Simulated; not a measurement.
## A trial form of Ti₃Te₃Mo₂

Level of theory: DFT PBE, scalar-relativistic, plane waves, PAW. Cutoff 420 eV, Gaussian smearing, Γ-centred meshes. Cell and atoms relax first on a coarse mesh, the cell is then made exact in the group found at 0.06 to 0.08 Å, and last on a converged mesh; the steps can't lower the symmetry of their start. No spin polarisation.

The cell of Ti₃Te₃Mo₂ is invented: species swapped into a database cell of Ti3In3Rh2 (P-62m, No. 189), with Te on the In sites and Mo on the Rh sites. Its size is a rough estimate.

```
Ti Te Mo
1.0
     7.83539    0.00000    0.00000
    -3.91769    6.78565    0.00000
     0.00000    0.00000    3.30802
Ti Te Mo
3 3 2
Direct
  0.41893 0.00000 0.50000
  0.58107 0.58107 0.50000
  0.00000 0.41893 0.50000
  0.76327 0.00000 0.00000
  0.23673 0.23673 0.00000
  0.00000 0.76327 0.00000
  0.33333 0.66667 0.00000
  0.66667 0.33333 0.00000
```

The zero of energy is the elements' standard structures at the same level; no fitted shifts are applied.

Q: Describe the relaxed structure.

A: The symmetry stays P-62m (No. 189). The volume per atom shrinks by 5.0 %, from 22.0 to 20.9 Å³. The shortest distance goes from 2.87 Å (Ti–Mo) to 2.78 Å (Te–Mo). Conventional cell: a = 7.469 Å, c = 3.457 Å. Ti is surrounded by 2 Te at 2.79 Å, 4 Mo at 2.80 Å and 4 Te at 3.35 Å; Te has 2 Mo at 2.78 Å, 2 Ti at 2.79 Å, 4 Ti at 3.35 Å and 4 Te at 3.44–3.46 Å; around Mo lie 3 Te at 2.78 Å, 6 Ti at 2.80 Å and 2 Mo at 3.46 Å.

```
CELL_PARAMETERS angstrom
7.46860 0.00000 0.00000
-3.73430 6.46800 0.00000
0.00000 0.00000 3.45747
ATOMIC_POSITIONS crystal
Ti 0.44048 0.00000 0.50000
Ti 0.55952 0.55952 0.50000
Ti 0.00000 0.44048 0.50000
Te 0.73407 0.00000 0.00000
Te 0.26593 0.26593 0.00000
Te 0.00000 0.73407 0.00000
Mo 0.33333 0.66667 0.00000
Mo 0.66667 0.33333 0.00000
```

Q: How does it come out in energy, and is it a metal?

A: The energy over the elements is −0.07 eV/atom. The gap on the 6×6×10 mesh of the 8-atom cell is 0 eV (a metal).

The last run used Gaussian smearing of 0.10 eV. Spin–orbit coupling, which can matter for Te, is left out. The reference form of Te is held partly by dispersion forces, which this level lacks. A structure relaxed within its symmetry needn't be a true minimum. Another cell of the same search, in P4mm, lies 113 meV/atom lower, so this cell isn't the stable form at this level.

Wall-clock times with 8 atoms in the input, where recorded: PBE single point, 62 s; PBE cell relaxation (3 runs), 56 s to 6.3 min each. They ran on one thread of Intel Xeon Platinum 8259CL (Skylake/Cascade Lake). Launch command: `dft run input.yaml --threads 1 --pin off --max-ram 2560MiB --backend cpu --events-out ev --progress --plain --runs-dir out`. The times give a sense of scale, and aren't a controlled comparison. The hosts were shared, and the program was a development build.
